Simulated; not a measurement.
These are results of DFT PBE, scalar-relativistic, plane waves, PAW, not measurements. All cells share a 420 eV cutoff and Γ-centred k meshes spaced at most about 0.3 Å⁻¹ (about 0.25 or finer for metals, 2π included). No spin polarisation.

Each guess is relaxed in cell and atoms at zero pressure, on a coarse mesh first where it starts far from rest and then on a converged one. The steps can't lower the symmetry of the start, but it can rise. Energies are static (0 K, no zero-point motion).

Two unrelaxed guesses for In₃S₂:

A.

```yaml
crystal:
  lattice:
    - [3.91016, 2.25753, 3.11513]
    - [-3.91016, 2.25753, 3.11513]
    - [0.00000, -4.51506, 3.11513]
  atoms:
    - { symbol: In, position: [0.00000, 0.50000, 0.00000] }
    - { symbol: In, position: [0.00000, 0.00000, 0.50000] }
    - { symbol: In, position: [0.50000, 0.00000, 0.00000] }
    - { symbol: S, position: [0.81876, 0.81876, 0.81876] }
    - { symbol: S, position: [0.18124, 0.18124, 0.18124] }
```

B.

```yaml
crystal:
  lattice:
    - [4.97909, 0.00000, 0.00000]
    - [0.00000, 4.97909, 0.00000]
    - [0.00000, 0.00000, 5.85847]
  atoms:
    - { symbol: In, position: [0.00000, 0.00000, 0.00000] }
    - { symbol: In, position: [0.00000, 0.00000, 0.50000] }
    - { symbol: In, position: [0.50000, 0.50000, 0.50000] }
    - { symbol: S, position: [0.50000, 0.50000, 0.17141] }
    - { symbol: S, position: [0.50000, 0.50000, 0.82859] }
```

Problem. Which guess leads to the lower structure, and by how much?

Solution. B ends lower, by 137 meV/atom. A: R-3m at 33.0 Å³/atom → R-3m at 31.8 Å³/atom; B: P4/mmm at 29.0 Å³/atom → P4/mmm at 27.9 Å³/atom. Counting S atoms around In (those within 1.25 times the shortest such distance or 1.15 times the sum of covalent radii; the shortest distance is added where it is long for a bond; a slash parts the counts of unlike sites), the end of A has In 2 and the end of B has In 2/8 from 3.3 Å/8 from 3.9 Å. End of A. Conventional cell: a = 8.686 Å, c = 7.306 Å. In is surrounded by 2 S at 2.61 Å; around S lie 3 In at 2.61 Å. End of B. Conventional cell: a = 4.255 Å, c = 7.698 Å. In on its first site has 8 S at 3.32 Å; In on its second site has 4 In at 3.01 Å; S is surrounded by 1 In at 2.44 Å, 1 S at 2.82 Å and 4 In at 3.32 Å; 1 more site not described.

Ends held by symmetry can be saddle points. Even the lowest of the cells shown lies +0.05 eV/atom against the elements. In P4/mmm, R-3m an odd number of electrons in the primitive cell allows no gap without spin; a larger cell or a magnetic state could open one. Some structure types and database cells were kept out of the candidates from the start, so a known form may be missing.
